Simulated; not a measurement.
**Equation of state of cobalt, diamond**

The calculation used DFT, revPBE, plane waves (420 eV) with PAW, scalar-relativistic. (PAW data from PBE, frozen cores regenerated.)

The cell is scaled uniformly from the relaxed one, with fractional coordinates and shape fixed. Energies are extrapolated to zero smearing, pressures are those at the given smearing. Magnetic state: ferromagnetic.

```
V (Å³/atom)  E − E₀ (meV/atom)  P (GPa)  sphere moment (μB)
     14.774               91.0    15.82                1.66
     15.445               36.9     9.55                1.72
     16.117                8.3     4.21                1.75
     16.788                0.1    -0.04                1.77
     17.460                7.5    -3.37                1.80
     18.131               27.5    -6.03                1.82
     18.803               57.5    -8.14                1.84
```

**Question.** Fit a third-order Birch-Murnaghan equation.

**Answer.** V₀ = 16.78 Å³/atom, B₀ = 95 GPa, B₀′ = 4.9.

Timing: 7 timed runs behind this (revPBE equation of state; inputs of 2 atoms) took 2 to 2.6 s of wall time each (median 2.3 s), on 2 threads of Intel Xeon 6975P-C (Granite Rapids). The hosts were shared with other jobs. The program was a development build.
